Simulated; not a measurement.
The calculation used DFT PBE, scalar-relativistic, plane waves, PAW. All cells share a 420 eV cutoff and Γ-centred k meshes spaced about 0.3 Å⁻¹ or finer (0.25 for metals, 2π included). No spin polarisation.

All energies are static (0 K, no zero-point motion).

Two relaxed structures of CaAl2Ge2:

A.

```xyz
5
Lattice="4.1377 0.0000 0.0000 0.0000 4.1377 0.0000 0.0000 0.0000 7.2091" Properties=species:S:1:pos:R:3 pbc="T T T"
Ca    0.0000    0.0000    4.9946
Al    0.0000    2.0688    0.4789
Al    2.0688    0.0000    0.4789
Ge    2.0688    2.0688    5.9677
Ge    0.0000    0.0000    1.9890
```

B.

```xyz
10
Lattice="0.0000 4.9687 5.1598 4.4426 0.0000 5.1598 4.4426 4.9687 0.0000" Properties=species:S:1:pos:R:3 pbc="T T T"
Ca    0.0000    0.0000    0.0000
Ca    2.2213    2.4844    2.5799
Al    4.4426    6.3666    5.1598
Al    4.4426    3.5709    5.1598
Al    6.6639    8.8509    7.7396
Al    6.6639    6.0552    7.7396
Ge    6.6639    7.4531    5.5865
Ge    4.4426    4.9687    7.3129
Ge    4.4426    4.9687    3.0066
Ge    6.6639    7.4531    9.8928
```

Question: Which would you expect to be lower, and how large is the difference?

Answer: B is lower, by 37 meV/atom. A has space group P4mm (No. 99), 24.7 Å³/atom and no gap on its mesh; B has space group Fddd (No. 70), 22.8 Å³/atom and no gap. Counting Ge atoms around Al and Ca (those within 1.25 times the shortest such distance or 1.15 times the sum of covalent radii, 1.27 where that leaves under three; a plus sign parts nearer from farther groups), A has Ca 5, Al 4 and B has Ca 2+4, Al 4. The denser one is the lower, and pressure would at first widen the difference. In A, Ca has 5 Ge at 3.01–3.08 Å and 4 Al at 3.40 Å; Al is surrounded by 4 Ge at 2.56–2.69 Å, 4 Al at 2.93 Å and 2 Ca at 3.40 Å; around Ge on its first site lie 4 Al at 2.69 Å and 4 Ca at 3.08 Å; 1 more site not described. In B, around Ca lie 2 Ge at 3.01 Å, 4 Ge at 3.36 Å and 6 Al at 3.57 Å; around Al lie 4 Ge at 2.51–2.57 Å, 1 Al at 2.80 Å, 2 Al at 3.42 Å and 3 Ca at 3.57 Å; around Ge lie 4 Al at 2.51–2.57 Å, 1 Ca at 3.01 Å and 2 Ca at 3.36 Å. Both come from trial cells of a structure search, whose lowest cell (P-3m1, 21.9 Å³/atom) lies 92 meV/atom below the lower of the two. The part of the Crystallography Open Database at hand lists CaAl2Ge2 in space group No. 164, which no cell shown has.

The zero gap of P4mm may come from the functional, which often closes small gaps, or the cell may be a true semimetal. With atoms moved at random, B came back. A had no clear such test and can be a saddle point. Some structure types and database cells were kept out of the candidates from the start, so a known form may be missing.

Timing: 3 of the runs behind this (PBE cell relaxation; inputs of 5 to 10 atoms) took 26 to 69 s of wall time each, on one thread of Intel Xeon 6975P-C (Granite Rapids). Launch command: `dft run input.yaml --threads 1 --pin off --max-ram 2560MiB --backend cpu --events-out ev --progress --plain --runs-dir out`. The hosts were shared with other jobs. The program was a development build.
